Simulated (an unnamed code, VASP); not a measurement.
# Two plane-wave programs on ZrS2

```
CELL_PARAMETERS angstrom
3.64898 0.00000 0.00000
-1.82449 3.16011 0.00000
0.00000 0.00000 32.00000
ATOMIC_POSITIONS crystal
Zr 0.00000 0.00000 0.50000
S 0.33333 0.66667 0.54558
S 0.66667 0.33333 0.45442
```

The cell was built by a generator and needn't be a form met in nature.

Alike in both runs: functional PBE; dispersion D3(BJ); k mesh 9 × 9 × 1; occupations gaussian, width 0.02 eV; no spin polarisation.

The unnamed code relaxed the structure, and its values are those at the end. VASP's run is a single point on that final structure, the one shown.

|  | VASP | unnamed code |
| --- | --- | --- |
| version | VASP 6.6.1 | unnamed code |
| potentials or method | VASP PAW PBE potentials, release 64 (Zr_sv, S) | scalar-relativistic, plane waves, PAW |
| plane-wave cutoff (eV) | 520 | 420 |
| valence electrons in the cell | 24 | 24 |

|  | VASP | unnamed code | unnamed code less VASP |
| --- | --- | --- | --- |
| gap on the k mesh at the Fermi level (eV) | 1.13 | 1.13 | +0.003 |
| least direct gap on the mesh (eV) | 1.69 | 1.68 | -0.004 |

The functional is the same, so the differences come from potentials, cutoffs and numerics.

A hybrid or GW would open this gap; PBE tends to underestimate it.
